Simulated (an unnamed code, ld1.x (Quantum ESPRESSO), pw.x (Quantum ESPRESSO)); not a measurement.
**What a changed setting does to a pw.x run (diamond Br)**

Potential: PAW, ld1.x (Quantum ESPRESSO) 7.5, PBEsol; core [Ar] 3d10, reference 4s2 4p5; waves: 4s (bound): rcut 1.25, rcutus 2.06 bohr; 4s channel at 2.05 Ry: rcut 1.25, rcutus 2.06 bohr; 4p (bound): rcut 1.45, rcutus 1.65 bohr; 4p channel at 0.55 Ry: rcut 1.45, rcutus 1.65 bohr; 4d channel at -0.2 Ry: rcut 1.50, rcutus 2.00 bohr; local part: all-electron potential smoothed inside 1.85 bohr (lloc = -2); core correction: Bessel-smoothed model core inside 1.40 bohr; augmentation: PSQ, inside the norm-conserving radii.

The reference run (k-mesh 8³, cutoffs 40/320 Ry, Fermi–Dirac 0.01 Ry, mixing_beta 0.4, conv_thr 1e-9, no spin) gives 0.01 GPa at 40.604 Å³/atom, where all-electron LAPW gives 0.00 GPa. This run, with its own iteration cap, changes electron_maxstep to 4, a wrong or extreme entry chosen on purpose.

```
&control
  calculation='scf', prefix='x', pseudo_dir='./', outdir='./tmp', tstress=.true., disk_io='none'
/
&system
  ibrav=0, nat=2, ntyp=1, ecutwfc=40, ecutrho=320, nbnd=15,
  occupations='smearing', smearing='fd', degauss=0.01
/
&electrons
  conv_thr=1e-09, mixing_beta=0.4, electron_maxstep=4
/
ATOMIC_SPECIES
Br 1.0 Br.UPF
CELL_PARAMETERS angstrom
  0.00000000 3.43707973 3.43707973
  3.43707973 0.00000000 3.43707973
  3.43707973 3.43707973 0.00000000
ATOMIC_POSITIONS crystal
Br 0.0000 0.0000 0.0000
Br 0.2500 0.2500 0.2500
K_POINTS automatic
8 8 8 0 0 0
```

```bash
pw.x < Br.scf.in > Br.scf.out
```

Q: How does the run end?

A: It does not reach self-consistency within its iteration cap.

```
Message from routine setup:
     using ibrav=0 with symmetry is DISCOURAGED, use correct ibrav instead
     lattice parameter (alat)  =       9.1855  a.u.
     unit-cell volume          =     548.0187 (a.u.)^3
     number of electrons       =        14.00
     number of Kohn-Sham states=           15
     kinetic-energy cutoff     =      40.0000  Ry
     charge density cutoff     =     320.0000  Ry
     scf convergence threshold =      1.0E-09
     Exchange-correlation= SLA  PW   PSX  PSC
     number of k points=    29  Fermi-Dirac smearing, width (Ry)=  0.0100
     iteration #  1     ecut=    40.00 Ry     beta= 0.40
     total energy              =    -401.66913484 Ry
     estimated scf accuracy    <       0.00056382 Ry
     iteration #  2     ecut=    40.00 Ry     beta= 0.40
     total energy              =    -401.66916777 Ry
     estimated scf accuracy    <       0.00014076 Ry
     iteration #  3     ecut=    40.00 Ry     beta= 0.40
     total energy              =    -401.66918142 Ry
     estimated scf accuracy    <       0.00000713 Ry
     iteration #  4     ecut=    40.00 Ry     beta= 0.40
     total energy              =    -401.66918209 Ry
     estimated scf accuracy    <       0.00000006 Ry
     convergence NOT achieved after   4 iterations: stopping
     Message from routine punch:
     Nothing written, as per user request (disk_io='none')
```

The run took about 9.2 s on one core of a shared host (AMD EPYC 9R45, 192 threads, 1484 GiB, load 141).
